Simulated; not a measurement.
**Relaxing thallium (dhcp)**

These are results of DFT, LDA (PW92), plane waves (420 eV) with PAW, scalar-relativistic, not measurements. The PAW files were generated under PBE, with cores re-solved for the functional.

k-point mesh 11×11×3, Fermi-Dirac smearing 0.1 eV, no spin polarisation. Cell and atoms relax.

Starting structure:

```
Tl
1.0
     3.40996    0.00000    0.00000
    -1.70498    2.95311    0.00000
     0.00000    0.00000   11.13693
Tl
4
Direct
  0.00000 0.00000 0.00000
  0.00000 0.00000 0.50000
  0.33333 0.66667 0.25000
  0.66667 0.33333 0.75000
```

Task: What cell does the relaxation end in?

Result: P6_3/mmc with a = 3.378 Å, c = 10.977 Å (c/a = 3.249); 27.12 Å³ per atom against 28.04 at the start (-3.3 %).

Task: How much energy does the relaxation gain?

Result: 4.0 meV per atom.

Path of the relaxation (the plane waves are chosen anew near the end, which can shift the energy a little):

```csv
step,E − E(final) (meV/atom),V (Å³/atom),P (GPa),max force (eV/Å)
0,4.02,28.037,-1.32,0.000
1,-0.21,27.086,0.06,0.000
2,-0.21,27.125,0.00,0.000
3,0.00,27.125,0.00,0.000
```

Cost: the run behind this (4 atoms in its input) needed 8.6 s (wall time) on 2 threads (processor not recorded). The program was a development build.
